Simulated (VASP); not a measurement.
# Li₃₂F₃₁: screened Coulomb integrals of an active space by constrained RPA

Li₃₂F₃₁, defect, 63 atoms in the cell. PBE, constrained RPA for the effective Coulomb interaction; PAW potentials F_GW, Li_GW (PBE set).

Target states: the levels about the Fermi energy that stand apart from the rest (chosen by energy alone, so states of the host may be among them); Empty bands asked for: 260; Cutoff of the response function (eV): 80.

## Input

INCAR.step1:
```
ALGO = Fast
EDIFF = 1E-5
EDIFFG = -0.04
ENCUT = 490
GGA = PE
IBRION = 2
ISMEAR = 0
ISPIN = 2
ISYM = 0
LASPH = True
LCHARG = False
LREAL = Auto
LWAVE = False
MAGMOM = 63*0.05
NELM = 80
NSW = 25
PREC = Normal
SIGMA = 0.05
```

INCAR.step2:
```
ALGO = Normal
EDIFF = 1E-7
ENCUT = 490
GGA = PE
ISMEAR = -1
ISYM = 0
LASPH = True
LCHARG = False
LWAVE = True
NELM = 150
PREC = Accurate
SIGMA = 0.05
```

INCAR.step3, as INCAR.step2 but for:
```
- NELM = 150
+ LOPTICS = True
+ NBANDS = 384
+ NELM = 40
+ NELMIN = 12
```

INCAR.step4:
```
ALGO = CRPA
ENCUT = 490
ENCUTGW = 80
GGA = PE
ISMEAR = -1
ISYM = 0
LASPH = True
LCHARG = False
LOCALIZED_BASIS = BLOCH
LWAVE = False
NBANDS = 384
NCRPA_BANDS = 125
NTARGET_STATES = 125
PREC = Accurate
PRECFOCK = Fast
SIGMA = 0.05
```

KPOINTS:
```
k-points
0
Gamma
  1 1 1
```

POSCAR.step1:
```
Li32F31
1.0
    8.0560000000      0.0000000000      0.0000000000
    0.0000000000      8.0560000000      0.0000000000
    0.0000000000      0.0000000000      8.0560000000
F Li
31 32
Direct
    0.0000000000      0.5000000000      0.2500000000
    0.0000000000      0.2500000000      0.5000000000
    0.2500000000      0.2500000000      0.2500000000
    0.5000000000      0.5000000000      0.2500000000
    0.7500000000      0.7500000000      0.2500000000
    0.0000000000      0.0000000000      0.2500000000
    0.5000000000      0.2500000000      0.5000000000
    0.7500000000      0.5000000000      0.5000000000
    0.0000000000      0.7500000000      0.5000000000
    0.7500000000      0.2500000000      0.7500000000
    0.0000000000      0.5000000000      0.7500000000
    0.0000000000      0.2500000000      0.0000000000
    0.2500000000      0.7500000000      0.2500000000
    0.5000000000      0.0000000000      0.2500000000
    0.2500000000      0.5000000000      0.5000000000
    0.5000000000      0.7500000000      0.5000000000
    0.7500000000      0.0000000000      0.5000000000
    0.2500000000      0.2500000000      0.7500000000
    0.5000000000      0.5000000000      0.7500000000
    0.7500000000      0.7500000000      0.7500000000
    0.0000000000      0.0000000000      0.7500000000
    0.5000000000      0.2500000000      0.0000000000
    0.7500000000      0.5000000000      0.0000000000
    0.0000000000      0.7500000000      0.0000000000
    0.2500000000      0.0000000000      0.5000000000
    0.2500000000      0.7500000000      0.7500000000
    0.5000000000      0.0000000000      0.7500000000
    0.2500000000      0.5000000000      0.0000000000
    0.5000000000      0.7500000000      0.0000000000
    0.7500000000      0.0000000000      0.0000000000
    0.2500000000      0.0000000000      0.0000000000
    0.5000000000      0.0000000000      0.0000000000
    0.7500000000      0.2500000000      0.0000000000
    0.7500000000      0.0000000000      0.2500000000
    0.0000000000      0.0000000000      0.0000000000
    0.2500000000      0.2500000000      0.0000000000
    0.5000000000      0.5000000000      0.0000000000
    0.7500000000      0.7500000000      0.0000000000
    0.2500000000      0.0000000000      0.2500000000
    0.5000000000      0.2500000000      0.2500000000
    0.7500000000      0.5000000000      0.2500000000
    0.5000000000      0.0000000000      0.5000000000
    0.7500000000      0.2500000000      0.5000000000
    0.7500000000      0.0000000000      0.7500000000
    0.0000000000      0.5000000000      0.0000000000
    0.2500000000      0.7500000000      0.0000000000
    0.0000000000      0.2500000000      0.2500000000
    0.2500000000      0.5000000000      0.2500000000
    0.5000000000      0.7500000000      0.2500000000
    0.0000000000      0.0000000000      0.5000000000
    0.2500000000      0.2500000000      0.5000000000
    0.5000000000      0.5000000000      0.5000000000
    0.7500000000      0.7500000000      0.5000000000
    0.2500000000      0.0000000000      0.7500000000
    0.5000000000      0.2500000000      0.7500000000
    0.7500000000      0.5000000000      0.7500000000
    0.0000000000      0.7500000000      0.2500000000
    0.0000000000      0.5000000000      0.5000000000
    0.2500000000      0.7500000000      0.5000000000
    0.0000000000      0.2500000000      0.7500000000
    0.2500000000      0.5000000000      0.7500000000
    0.5000000000      0.7500000000      0.7500000000
    0.0000000000      0.7500000000      0.7500000000
```

Commands (each step's output is kept before the next begins):
```
cat potpaw_PBE.64/F_GW/POTCAR potpaw_PBE.64/Li_GW/POTCAR > POTCAR
cp INCAR.step1 INCAR
cp POSCAR.step1 POSCAR
mpirun -np 8 vasp_gam > vasp.out
cp CONTCAR POSCAR
rm WAVECAR CHG
cp INCAR.step2 INCAR
mpirun -np 8 vasp_std > vasp.out
cp INCAR.step3 INCAR
mpirun -np 8 vasp_std > vasp.out
cp INCAR.step4 INCAR
mpirun -np 8 vasp_std > vasp.out
```

## Result

- Screened Coulomb integral, mean over all pairs of target states (eV): 4.93
- Bare Coulomb integral, mean over all pairs (eV): 9.11

Target levels:

| Band | Energy (eV) | Occupation |
|---|---|---|
| 125 | 3.13 | 0.50 |

Limits: at Gamma alone the cell of 63 atoms responds, the targets' own transitions included, like a medium with a dielectric constant of 2.1, and the screened values are too low where the host's own constant is smaller; no larger cell was tried.

VASP 6.6.1 took 105 s on 8 cores (Intel Xeon Platinum 8488C (Sapphire Rapids)), a shared host.
